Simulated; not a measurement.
**Competing defect configurations in cubic perovskite KMgF3, charge 0**

Calculated with an electronic-structure code (density functional theory, PAW, plane waves); no spin–orbit coupling unless a column names it. Supercell K7Mg8F23, charge 0, a = 7.983 Å, b = 7.983 Å, c = 7.983 Å, α = 90.00°, β = 90.00°, γ = 90.00°, the single k point (¼, ¼, ¼) without its symmetry partners. All starts hold the same atoms, so total energies compare directly. Each was relaxed with PBEsol in a fixed cell; other functionals are single points on PBEsol atoms.

Starts (places in fractions of the cell):
- start 1: a K vacancy and a F vacancy, 4.89 Å apart on the ideal sites at (0.500, 0.500, 0.500; 0.250, 0.250, 0.000)
- start 2: a K vacancy and a F vacancy, 2.82 Å apart on the ideal sites at (0.500, 0.500, 0.500; 0.250, 0.250, 0.500)

Q: Which start is likely to end lowest, and by about how much?

A: PBEsol: start 1, by 0.04 eV over the next; r²SCAN: start 1, by 0.03 eV over the next.

| start | PBEsol energy above the lowest (eV) | r²SCAN energy above the lowest (eV) | moment (μB; PBEsol, r²SCAN) | nearest atoms at the end (Å) |
| --- | --- | --- | --- | --- |
| start 1 | 0.00 | 0.00 | 0 (no spin) | F 2.89, F 2.89, F 2.89, F 2.89 |
| start 2 | 0.04 | 0.03 | 0 (no spin) | F 2.86, F 2.86, F 2.86, F 2.87 |

The functionals agree on the lowest. The two lowest structures lie within 0.03 eV by r²SCAN, inside the errors of such a cell.

Nearest atoms count from the first placed atom, else from the first vacant site. Each end is a point of small forces, not tested as a minimum, and a lower structure may exist that no start reached. The ideal cubic host may itself distort, and open points of one kind can be equal by symmetry.

Wall time of the runs with 38 atoms in the input: PBEsol relaxation (2 runs), 11 to 13 s each; r2SCAN single point (2 runs), 12 to 13 s each. They ran on 7 threads of Arm Neoverse V2. Launch command: `dft run in.yaml --threads 7 --pin off --max-ram 13300MiB --runs-dir r --events-out ev --progress --plain`. The times give a sense of scale, and aren't a controlled comparison. The machines were shared with other jobs. The program was a development build.
